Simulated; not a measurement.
An input:

```yaml
crystal:
  lattice:
    - [0.0, 1.9966927596, 1.9966927596]
    - [1.9966927596, 0.0, 1.9966927596]
    - [1.9966927596, 1.9966927596, 0.0]
  atoms:
    - { symbol: Al, position: [0.0, 0.0, 0.0] }
hamiltonian:
  xc: r2scan0
  pseudopotentials:
    kind: paw
    paw:
      Al: "pseudopotentials/Al.paw"
basis:
  ecutwfc: 500
  fft_grid_basis: typed
kpoints:
  mp_grid: { grid: [7, 7, 7], shift: [0, 0, 0] }
magnetization:
  spin_polarized: false
scf:
  occupations: { method: fermi_dirac, width: 0.1 }
```

Output

```
Engine: dft, x86_64-unknown-linux-gnu
Pseudopotentials: kind: paw
Pseudopotential: Al, paw, valence charge 3, recommended cutoff 500 eV (meta_gga) 
Functional definition: r2SCAN0
  parameter a = 0.25
  parameter k0 = 0.174
  parameter k1 = 0.065
  parameter a1 = 4.9479
  exchange = (1 - a)*r2scan_x(k0 = k0, k1 = k1, a1 = a1) + a*exact_x
  correlation = r2scan_c
Crystal: 1 atoms, lattice volume = 15.921 Å³
Basis set: ecut = 500 eV, 411 PW (Γ), exchange–correlation on 96×96×96 points (64 copies of the dense FFT grid, shifted against one another)
Bands: 6, of which v1, the nominal top of the filled ones, is band 2 counted from 1 (1 counted from 0)
Symmetry: 48 space group operations
Space group: Fm-3m (ITA 225), of the structure as read, at distance tolerance 2.5e-5 Å
k-points: 20 of 343
Non-local potential: Al, projectors of the file, l = 0: 2, l = 1: 2, l = 2: 1
PAW form: soft (Blöchl's): semilocal exchange-correlation on the pseudo side does not see the compensation charge
PAW frozen core: Al, regenerated for the run's functional, and the local potential with it (the file was generated under x = pbe(κ = 0.804, μ = 0.2195149727645171), c = pbe(β = 0.06672455060314922))
PAW one-centre angular grid: Al, 302 points (default); XC on 160 Gauss nodes
Initial density: superposition of atomic densities (neutral atoms: chi_scale 0, normalization atom), corrected by the library's trained network
Initial wavefunctions: pseudopotential atomic-orbital guess
Functional: x = r2scan, c = r2scan; τ floored in thin density (d = 2e-4 eV/Å³), warm-up for x = 0.75 r2scan + 0.25 exact, c = r2scan; τ floored in thin density (d = 2e-4 eV/Å³)
SCF iter   1: F=—  HF=-540.459311 eV  |F-HF|=—  |Δ(HF+E_count)|=         —  Δρ=3.46e-3  dr2=1.92e-3  dr2_τ=4.95e-3  ethr=1.77e-3  ⟨swp⟩=7.1  Hψ=631  notcnv=0
SCF iter   2: F=—  HF=-540.467037 eV  |F-HF|=—  |Δ(HF+E_count)|=   7.73e-3  Δρ=2.31e-3  dr2=8.65e-4  dr2_τ=2.65e-6  ethr=6.39e-5  ⟨swp⟩=3.2  Hψ=287  notcnv=0
SCF iter   3: F=—  HF=-540.466973 eV  |F-HF|=—  |Δ(HF+E_count)|=   6.46e-5  Δρ=1.02e-3  dr2=1.66e-4  dr2_τ=5.77e-7  ethr=2.88e-5  ⟨swp⟩=2.0  Hψ=154  notcnv=0
SCF iter   4: F=—  HF=-540.466971 eV  |F-HF|=—  |Δ(HF+E_count)|=   1.78e-6  Δρ=3.32e-4  dr2=1.71e-5  dr2_τ=3.08e-8  ethr=5.53e-6  ⟨swp⟩=2.0  Hψ=151  notcnv=0
iter 5 solved again at ethr=2.99e-8 eV; its pass at ethr=5.71e-7 eV (dr2=8.97e-7 eV) is discarded
SCF iter   5: F=—  HF=-540.466972 eV  |F-HF|=—  |Δ(HF+E_count)|=   1.11e-6  Δρ=7.34e-5  dr2=8.68e-7  dr2_τ=1.22e-9  ethr=2.99e-8  ⟨swp⟩=2.6  Hψ=317  notcnv=0
SCF iter   6: F=—  HF=-540.466972 eV  |F-HF|=—  |Δ(HF+E_count)|=   3.76e-8  Δρ=6.12e-6  dr2=6.36e-9  dr2_τ=1.69e-11  ethr=2.89e-8  ⟨swp⟩=2.0  Hψ=151  notcnv=0
SCF iter   7: F=-540.466972 eV  HF=-540.466972 eV  |F-HF|=4.24e-11  |Δ(HF+E_count)|=   2.05e-9  Δρ=5.06e-7  dr2=1.92e-11  dr2_τ=6.06e-13  ethr=2.12e-10  ⟨swp⟩=3.5  Hψ=190  notcnv=0
SCF 1 converged in 7 iterations: F = -540.466972 eV  dr2 = 1.92e-11
Initial density: handed on by an earlier stage of this run
Initial wavefunctions: those handed on with the density
Functional: x = 0.75 r2scan + 0.25 exact, c = r2scan; τ floored in thin density (d = 2e-4 eV/Å³)
Frozen-core exchange: fock
iter 1 solved again at ethr=1.12e-6 eV; its pass at ethr=1.00e-1 eV (dr2=3.37e-5 eV) is discarded
SCF iter   1: F=—  HF=-540.269313 eV  |F-HF|=—  |Δ(HF+E_count)|=         —  Δρ=3.59e-4  dr2=5.94e-5  dr2_τ=4.57e-7  ethr=1.12e-6  ⟨swp⟩=5.2  Hψ=756  notcnv=0
SCF iter   2: F=—  HF=-540.269294 eV  |F-HF|=—  |Δ(HF+E_count)|=   1.91e-5  Δρ=1.66e-4  dr2=4.65e-5  dr2_τ=1.32e-7  ethr=4.97e-7  ⟨swp⟩=2.0  Hψ=150  notcnv=0
SCF iter   3: F=—  HF=-540.269738 eV  |F-HF|=—  |Δ(HF+E_count)|=   4.44e-4  Δρ=7.76e-5  dr2=1.93e-6  dr2_τ=9.78e-9  ethr=9.90e-8  ⟨swp⟩=4.0  Hψ=200  notcnv=0
SCF iter   4: F=—  HF=-540.269738 eV  |F-HF|=—  |Δ(HF+E_count)|=   5.95e-7  Δρ=1.44e-5  dr2=9.96e-7  dr2_τ=3.73e-11  ethr=3.00e-8  ⟨swp⟩=2.0  Hψ=150  notcnv=0
SCF iter   5: F=-540.269742 eV  HF=-540.269743 eV  |F-HF|=5.07e-8  |Δ(HF+E_count)|=   4.95e-6  Δρ=2.47e-5  dr2=1.02e-7  dr2_τ=3.70e-10  ethr=1.13e-9  ⟨swp⟩=3.8  Hψ=300  notcnv=0  defer=2
SCF 2 stopped early in 5 iterations: F = -540.269742 eV  dr2 = 1.02e-7
hybrid outer 1: dexx = +4.902e-4 eV, tail = 2.46e-7 eV
Frozen-core exchange: fock
SCF iter   1: F=—  HF=-540.269717 eV  |F-HF|=—  |Δ(HF+E_count)|=         —  Δρ=3.12e-5  dr2=1.89e-6  dr2_τ=2.19e-10  ethr=4.10e-8  ⟨swp⟩=3.9  Hψ=298  notcnv=0
SCF iter   2: F=—  HF=-540.269717 eV  |F-HF|=—  |Δ(HF+E_count)|=   5.52e-8  Δρ=1.31e-5  dr2=1.77e-6  dr2_τ=4.84e-11  ethr=5.39e-9  ⟨swp⟩=2.0  Hψ=150  notcnv=0
SCF iter   3: F=—  HF=-540.269743 eV  |F-HF|=—  |Δ(HF+E_count)|=   2.61e-5  Δρ=2.45e-5  dr2=1.36e-7  dr2_τ=1.22e-10  ethr=1.01e-9  ⟨swp⟩=3.8  Hψ=198  notcnv=0
iter 4 solved again at ethr=1.01e-12 eV; its pass at ethr=1.01e-9 eV (dr2=3.04e-11 eV) is discarded
SCF iter   4: F=-540.269743 eV  HF=-540.269743 eV  |F-HF|=6.25e-12  |Δ(HF+E_count)|=   4.50e-8  Δρ=6.41e-7  dr2=3.30e-8  dr2_τ=5.08e-13  ethr=1.01e-12  ⟨swp⟩=4.0  Hψ=418  notcnv=0  defer=3
SCF 3 converged in 4 iterations: F = -540.269743 eV  dr2 = 3.30e-8
hybrid outer 2: dexx = +7.274e-9 eV, tail = 6.61e-8 eV, Δε = 2.36e-4 eV (about 1.12e-4 eV left of the loop's levels)
hybrid SCF converged: 2 outer / 9 inner (+7 warm-up), last move |dexx| = 7.27e-9 eV, tail = 6.61e-8 eV
Stability not checked: this state was not tested for a lower state beside it, because the functional holds exact exchange (a hybrid, or Hartree-Fock), whose exchange loop this test does not read (fock_operator; see scf.lower_state_search)
Free energy (F): -540.269743 eV
Frozen-core exchange: fock
Harris-Foulkes:  -540.269743 eV  (|F-HF|=6.37e-12)
Internal energy: -540.264932 eV  (E = F + TS)
E sigma→0 (E₀):  -540.267337 eV
Entropy (-TS):   -0.004811 eV (-4.811 meV/atom)
Fermi energy:    8.384096 eV
--- Per-component energies (eV) ---
  E_band       = 7.832420
  E_kinetic    = 23.536406
  E_local      = 10.791814  (includes V_loc(G=0)·N_el)
  E_nonlocal   = 9.579476
  E_hartree    = 0.134473
  E_xc         = -29.070743
  E_vxc        = -24.266050  (∫ρ·V_xc dr)
  E_exx        = -4.622670  (= α·E_x^exact, valence–valence)
  E_paw        = -476.132991  (= ΣΔE_a)
  E_vpaw       = -3.516953  (= ΣTr[D̂ρ^β])
  E_aug_tail   = -0.000001  (compensation charges beyond the density's cutoff)
  E_vtau       = 0.684173  (kinetic-family band-sum trace: ∫τ·v_τ [+ j·A + Jᵃ·Aᵃ] dr)
  E_ewald      = -74.395960
  E_core_change = -0.084737  (= ΣΔE_core)
  E_smearing   = -0.004811  (= −TS)
  E_closure    = -0.000000  (closes the sum)
  Σ components = -540.269743   (vs F -540.269743, Δ=-1.14e-13)
--- Band table (eV; the first three rows and the last of 20) ---
  k-point 0: bands = ["-5.4517", "22.8731", "22.8731", "22.8731"]
  k-point 1: bands = ["-4.7894", "17.4964", "21.8713", "21.8713"]
  k-point 2: bands = ["-2.8463", "11.1915", "21.1310", "21.1310"]
  k-point 19: bands = ["5.7163", "6.4733", "9.0368", "12.7649"]
  guard bands above this table: 2 of the run's 6 bands. The solve was not asked for them (output.publish_guard_bands: true or output.eigenvalues: true publishes all)
```

The run behind this took 2.5 s of wall time on 4 threads (processor not recorded). The program was a development build.
